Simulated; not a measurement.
Consider a crystal of NaTi₂O₄ in space group P4/mmm (No. 123), with Na on 1d; Ti on 1b and 1c; O on 4i.

Theory: DFT PBE, scalar-relativistic, plane waves, PAW. Cutoff 420 eV, Γ-centred mesh, Gaussian smearing, collinear spin.

Formation energies are uncorrected and refer to the elements' standard structures at the same level (O₂ as a molecule).

Question: Which cell and coordinates does it relax to?

Answer:

Space group P4/mmm (No. 123). a = 3.608 Å, b = 3.608 Å, c = 5.105 Å, α = 90.00°, β = 90.00°, γ = 90.00°
```
atom  site  symmetry       x       y       z
  Na    1d     4/mmm  0.5000  0.5000  0.5000
  Ti    1b     4/mmm  0.0000  0.0000  0.5000
  Ti    1c     4/mmm  0.5000  0.5000  0.0000
   O    4i      2mm.  0.0000  0.5000  0.2491
```

Na has 8 O at 2.21 Å and 6 Ti at 2.55 Å; around Ti on its first site lie 8 O at 2.21 Å and 4 Na at 2.55 Å; Ti on its second site is surrounded by 8 O at 2.21 Å and 2 Na at 2.55 Å; O is surrounded by 4 Ti at 2.21 Å, 2 Na at 2.21 Å and 6 O at 2.54–2.56 Å. Another local minimum with the same sites may exist.

Question: Where does its energy lie, and is it a metal?

Answer: The energy over the elements is −2.02 eV/atom and the gap on the 10×10×8 mesh of the 7-atom cell is 0 eV (a metal). The net moment per atom is 0.14 μB and the moment by site is Ti 0.5, 0.4 μB.

The last run used collinear spin and Gaussian smearing of 0.10 eV. In such compounds of Ti a zero gap at this level may well be an artefact, since no Hubbard U is applied. Another magnetic order may lie lower. Symmetry constrained the relaxation, so the result can be a saddle point. Another cell of NaTi2O4 relaxed alike, in R-3m, lies 231 meV/atom lower, so this cell isn't the stable form at this level. Site moments count only spheres around the atoms; the net moment includes the space between them.

Wall times with 7 atoms in the input, where recorded: PBE single point, 15 s; PBE cell relaxation (4 runs), 25 s to 3.8 min each. They ran on one thread of Arm Neoverse V2. Launch command: `dft run input.yaml --threads 1 --pin off --max-ram 2560MiB --backend cpu --events-out ev --progress --plain --runs-dir out`. This isn't a like-for-like benchmark. The hosts were shared, and the program was a development build.
